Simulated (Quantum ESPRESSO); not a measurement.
Au:

```
CELL_PARAMETERS angstrom
0.00000 2.03950 2.03950
2.03950 0.00000 2.03950
2.03950 2.03950 0.00000
ATOMIC_POSITIONS crystal
Au 0.00000 0.00000 0.00000
```

* Program: Quantum ESPRESSO 7.5
* Task: phonons and electron-phonon coupling
* Functional: PBE
* Potentials or basis: GBRV 1.5 PBE
* Cutoff: 612 eV
* Density cutoff: 4898 eV
* k mesh: 12 × 12 × 12
* Occupations: methfessel-paxton, width 0.272 eV
* Spin: no spin polarisation
* Mixing beta: 0.5
* Most SCF iterations: 120
* SCF threshold: 2e-10 Ry
* q mesh: 4 × 4 × 4

Levels for the coupling come from a 36 × 36 × 36 mesh; ten broadenings of the double delta from 0.07 to 0.68 eV; Tc from the McMillan formula in the Allen-Dynes form.

Problem. How strong is the electron-phonon coupling, and what superconducting temperature follows?

Solution. Over broadenings from 0.27 to 0.54 eV, λ lies between 0.16 and 0.16 and ω_log near 116 K, which gives Tc from 0.0 to 0.0 K at μ* = 0.10 and from 0.0 to 0.0 K at μ* = 0.13.

Electron-phonon coupling by broadening of the double delta (levels on a 36 × 36 × 36 mesh):
```csv
broadening (eV),λ,N(E_F) (states/eV a spin and cell),ω_log (K),"Tc, μ* 0.10 (K)","Tc, μ* 0.13 (K)"
0.07,0.12,0.129,139,0.0,0.0
0.14,0.14,0.132,121,0.0,0.0
0.20,0.15,0.137,117,0.0,0.0
0.27,0.16,0.139,117,0.0,0.0
0.34,0.16,0.140,116,0.0,0.0
0.41,0.16,0.140,116,0.0,0.0
0.48,0.16,0.140,115,0.0,0.0
0.54,0.16,0.140,115,0.0,0.0
0.61,0.16,0.140,115,0.0,0.0
0.68,0.16,0.140,114,0.0,0.0
```

Phonon frequencies at the corners of the path (cm⁻¹, interpolated; i marks imaginary ones):
```csv
point,frequencies
Γ,0 0 0
X,92 92 158
W,90 125 125
K,81 115 139
L,63 63 163
U,81 115 139
```

Eliashberg function at a broadening of 0.27 eV:
```
cm⁻¹    α²F
   4  0.000
  12  0.000
  21  0.001
  29  0.003
  37  0.007
  46  0.013
  54  0.026
  62  0.070
  71  0.109
  79  0.123
  87  0.119
  95  0.059
 104  0.056
 112  0.047
 120  0.019
 129  0.015
 137  0.080
 145  0.073
 153  0.024
 162  0.001
```

The smallest broadenings aren't converged on these meshes, and μ* is assumed, not computed; spin fluctuations are left out.

Caveat: λ from interpolated matrix elements is rough: modes that symmetry makes equal can differ by tens of percent.

Cost: the Quantum ESPRESSO run behind this took 11 min of wall time on 4 MPI ranks of Intel Xeon 6975P-C (Granite Rapids). The host was shared with other jobs, which can slow a run.
